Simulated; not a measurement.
Structure: Y₃AlN₄, ordered on the wurtzite lattice (Cm) with 8 atoms a cell (no longer in that coordination), at its r2SCAN minimum. The symmetry is Cm (No. 8, monoclinic); a = 12.102 Å, b = 3.715 Å, c = 6.704 Å, β = 123.3° in the conventional setting, 15.74 Å³ an atom. Around Al lie 4 N at 1.89–2.14 Å; around Y lie 5 N at 2.21–2.44 Å; around N lie 1 Al at 1.99 Å and 4 Y at 2.25–2.66 Å; around N lie 1 Al at 1.89 Å and 3 Y at 2.25–2.44 Å; around Y lie 5 N at 2.19–2.66 Å; around Y lie 4 N at 2.19–2.35 Å; around N lie 4 Y at 2.19–2.21 Å; around N lie 2 Al at 2.14 Å and 3 Y at 2.35–2.64 Å.

```yaml
crystal:
  lattice:
    - [6.04970, -1.85731, -0.60197]
    - [6.04970, 1.85731, -0.60197]
    - [-3.15487, 0.00000, 5.91583]
  atoms:
    - { symbol: Al, position: [0.99143, 0.99143, 0.34502] }
    - { symbol: Y, position: [0.28732, 0.28732, 0.94234] }
    - { symbol: N, position: [0.79437, 0.79437, 0.13790] }
    - { symbol: N, position: [0.04629, 0.04629, 0.66942] }
    - { symbol: Y, position: [0.53177, 0.53177, 0.84347] }
    - { symbol: Y, position: [0.75701, 0.75701, 0.43566] }
    - { symbol: N, position: [0.31601, 0.31601, 0.64513] }
    - { symbol: N, position: [0.52579, 0.52579, 0.23106] }
```

4 runs of a PAW code on this cell differ in the functional (and in the settings that go with it). Levels are in eV from each run's valence top; v1 is the last filled band, c1 the first empty one.

Run A, mean stress -1.1 GPa (compression positive):
```
point     v5     v3     v1    c1    c2    c3
    Γ  -1.26  -1.00  -0.01  2.82  4.75  5.32
    C  -1.34  -0.93  -0.31  3.28  4.11  5.13
   Y₂  -1.34  -1.12  -0.53  3.83  4.48  5.02
   M₂  -1.41  -1.08  -0.59  3.93  5.02  5.32
    D  -0.93  -0.68  -0.11  3.70  4.58  4.82
    A  -1.31  -1.03  -0.67  4.21  4.92  5.52
```

Run B, mean stress -1.1 GPa (compression positive):
```
point     v5     v3     v1    c1    c2    c3
    Γ  -1.29  -1.02   0.00  3.50  5.47  6.06
    C  -1.37  -0.95  -0.32  3.98  4.84  5.86
   Y₂  -1.36  -1.14  -0.55  4.55  5.20  5.74
   M₂  -1.44  -1.10  -0.60  4.64  5.75  6.04
    D  -0.95  -0.69  -0.12  4.41  5.31  5.55
    A  -1.34  -1.05  -0.68  4.93  5.65  6.26
```

Run C, mean stress 0.0 GPa (compression positive):
```
point     v5     v3     v1    c1    c2    c3
    Γ  -1.18  -0.97  -0.04  2.21  4.01  4.50
    C  -1.25  -0.87  -0.29  2.59  3.37  4.37
   Y₂  -1.27  -1.05  -0.48  3.16  3.72  4.27
   M₂  -1.31  -1.04  -0.58  3.26  4.27  4.59
    D  -0.91  -0.64  -0.10  2.99  3.83  4.07
    A  -1.22  -0.98  -0.65  3.54  4.15  4.66
```

Run D, mean stress +1.4 GPa (compression positive):
```
point     v5     v3     v1    c1    c2    c3
    Γ  -1.15  -0.94  -0.03  1.81  3.59  4.03
    C  -1.22  -0.86  -0.28  2.24  2.98  3.97
   Y₂  -1.25  -1.04  -0.48  2.75  3.33  3.84
   M₂  -1.28  -1.02  -0.58  2.84  3.84  4.12
    D  -0.89  -0.63  -0.11  2.63  3.41  3.66
    A  -1.19  -0.96  -0.64  3.08  3.74  4.20
```

Problem. Match the runs to PBE, r2SCAN, HSE06, PBE0.

Solution. A is HSE06, B is PBE0, C is r2SCAN, D is PBE. In order of the gap: PBE 1.81, r2SCAN 2.21, HSE06 2.82, PBE0 3.50 eV. The stress vanishes for r2SCAN, which relaxed the cell.

Note: simulated data, non-magnetic, for a generated structure that need not be the stable one.

The stress of a hybrid is loosely converged in these runs.

The meshes of the hybrids are coarse, so their gaps aren't converged to the digits shown.

Wall-clock times with 8 atoms in the input: PBE band structure, 21 s on 2 threads; HSE06 single point, 44 s on one NVIDIA H100 GPU, with 2 threads; r2SCAN single point, 46 s on 2 threads; PBE0 single point, 53 s on one NVIDIA H100 GPU, with 2 threads; PBE relaxation, 73 s on 2 threads; r2SCAN relaxation, 74 s on 2 threads. They ran on 2 threads of AMD EPYC 7R13 (Zen 3), plus one NVIDIA H100 GPU for 2 of the runs. Launch command of the longest: `dft run input.yaml --threads 2 --pin off --max-ram 20275MiB --backend cpu --events-out ev --progress --plain --runs-dir out`. The times give a sense of scale, and aren't a controlled comparison. The hosts were shared with other jobs. The program was a development build.
